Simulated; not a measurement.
Method: DFT PBE, scalar-relativistic, plane waves, PAW. Settings: cutoff 420 eV, Γ-centred meshes spaced at most about 0.3 Å⁻¹ (2π included), Gaussian smearing. No spin polarisation.

Each guess is relaxed in cell and atoms at zero pressure, on a coarse mesh first where it starts far from rest and then on a converged one. The steps can't lower the symmetry of the start, but it can rise. Energies are static (0 K, no zero-point motion).

Two unrelaxed guesses for GaB2As3:

Guess 1.

Space group Cmc2_1 (No. 36). a = 11.000 Å, b = 6.351 Å, c = 6.047 Å, α = 90.00°, β = 90.00°, γ = 90.00°
```
atom  site  symmetry       x       y       z
  Ga    4a       m.. 0.0000  0.1667  0.0000
   B    8b         1  0.8333  0.6667  0.0000
  As    8b         1  0.8333  0.6667  0.3740
  As    4a       m.. 0.0000  0.1667  0.3740
```

Guess 2.

Space group P3m1 (No. 156). a = 3.679 Å, b = 3.679 Å, c = 9.011 Å, α = 90.00°, β = 90.00°, γ = 120.00°
```json
{"atom": "Ga", "site": "1b", "symmetry": "3m.", "x": "0.3333", "y": "0.6667", "z": "0.6667"}
{"atom": "B", "site": "1a", "symmetry": "3m.", "x": "0.0000", "y": "0.0000", "z": "0.0000"}
{"atom": "B", "site": "1c", "symmetry": "3m.", "x": "0.6667", "y": "0.3333", "z": "0.3333"}
{"atom": "As", "site": "1a", "symmetry": "3m.", "x": "0.0000", "y": "0.0000", "z": "0.7500"}
{"atom": "As", "site": "1b", "symmetry": "3m.", "x": "0.3333", "y": "0.6667", "z": "0.4167"}
{"atom": "As", "site": "1c", "symmetry": "3m.", "x": "0.6667", "y": "0.3333", "z": "0.0833"}
```

Question: Where do they end, and which end is lower?

Answer: Guess 1 ends lower, by 98 meV/atom. Guess 1: Cmc2_1 at 17.6 Å³/atom → Cmc2_1 at 16.6 Å³/atom; Guess 2: P3m1 at 17.6 Å³/atom → P3m1 at 16.9 Å³/atom. Counting As atoms around B and Ga (those within 1.25 times the shortest such distance or 1.15 times the sum of covalent radii, 1.27 where that leaves under three), the end of guess 1 and the end of guess 2 both have Ga 4, B 4. End of guess 1. Conventional cell: a = 10.800 Å, b = 6.239 Å, c = 5.917 Å. Ga is surrounded by 4 As at 2.43–2.45 Å; around B lie 4 As at 2.10–2.14 Å; As on a site of symmetry 1 is surrounded by 3 B at 2.10–2.14 Å and 1 Ga at 2.45 Å; 1 more site not described. End of guess 2. Conventional cell: a = 3.607 Å, c = 9.006 Å. Ga has 4 As at 2.34–2.46 Å; B on its first site is surrounded by 4 As at 2.08–2.18 Å; As on its first site is surrounded by 1 B at 2.08 Å and 3 Ga at 2.34 Å; 3 more sites not described.

Ends held by symmetry can be saddle points.
